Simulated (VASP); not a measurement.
Crystal: CrN.

```
Cr N
1.0
     2.60648    2.60648    0.00000
    -2.60648    2.60648    0.00000
     0.00000    0.00000    2.60648
Cr N
2 2
Direct
  0.00000 0.00000 0.00000
  0.50000 0.50000 0.00000
  0.50000 0.00000 0.50000
  0.00000 0.50000 0.50000
```

The cell comes from a database or a generator and needn't be the stable form of this composition.

Program: VASP 6.6.1. Alike in all runs: task single point; potentials or basis VASP PAW PBE potentials, release 64 (Cr_pv, N); cell as given; k mesh 5 × 5 × 7; cutoff (eV) 520; smearing gaussian 0.05 eV.

Task: Order these runs on this cell by their pressure, lowest first.
A. level r2SCAN+U; spin collinear, antiferromagnetic start; U Cr d U = 3 eV
B. level r2SCAN+U; spin collinear, antiferromagnetic start; U Cr d U = 6 eV
C. level PBEsol+U; spin collinear, ferrimagnetic start; U Cr d U = 4 eV
D. level PBEsol+U; spin collinear, antiferromagnetic start; U Cr d U = 2 eV

Result: D (-9.9 GPa), C (2.7 GPa), A (9.2 GPa), B (23.6 GPa).

Caveats: the PAW data sets were made with another functional, which shifts forces and pressure a little.

Not every run made on this cell is shown here.

Wall-clock times with 4 atoms in the input: PBEsol+U single point (2 runs), 24 to 29 s each; r2SCAN+U single point (2 runs), 1.8 to 3.6 min each. They ran on one MPI rank of Intel Xeon 6975P-C (Granite Rapids). Launch command: `mpirun -np 1 vasp_std > vasp.out`. Each time covers all that its run computed. The hosts were shared with other jobs.
